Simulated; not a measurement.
# Equation of state of iridium, dhcp

Theory: DFT, BLYP, plane waves (420 eV) with PAW, scalar-relativistic. The PAW files were generated under PBE, with cores re-solved for the functional.

The cell is scaled uniformly from the relaxed one, with fractional coordinates and shape fixed. Energies are extrapolated to zero smearing, pressures are those at the given smearing. Magnetic state: spin not included.

```
V (Å³/atom)  E − E₀ (meV/atom)  P (GPa)
     13.456              253.6    51.37
     14.068              101.5    29.86
     14.680               22.3    13.05
     15.291                0.0    -0.08
     15.903               22.1   -10.31
     16.515               78.8   -18.24
     17.126              162.2   -24.34
```

Question: Fit a third-order Birch-Murnaghan equation.

Answer: V₀ = 15.27 Å³/atom, B₀ = 291 GPa, B₀′ = 5.2.

Timing: 7 timed runs behind this (BLYP equation of state; inputs of 4 atoms) took 3.5 to 4.7 s of wall time each (median 4.1 s), on 2 threads of Arm Neoverse V1. The hosts were shared, so the times are rough. The program was a development build.
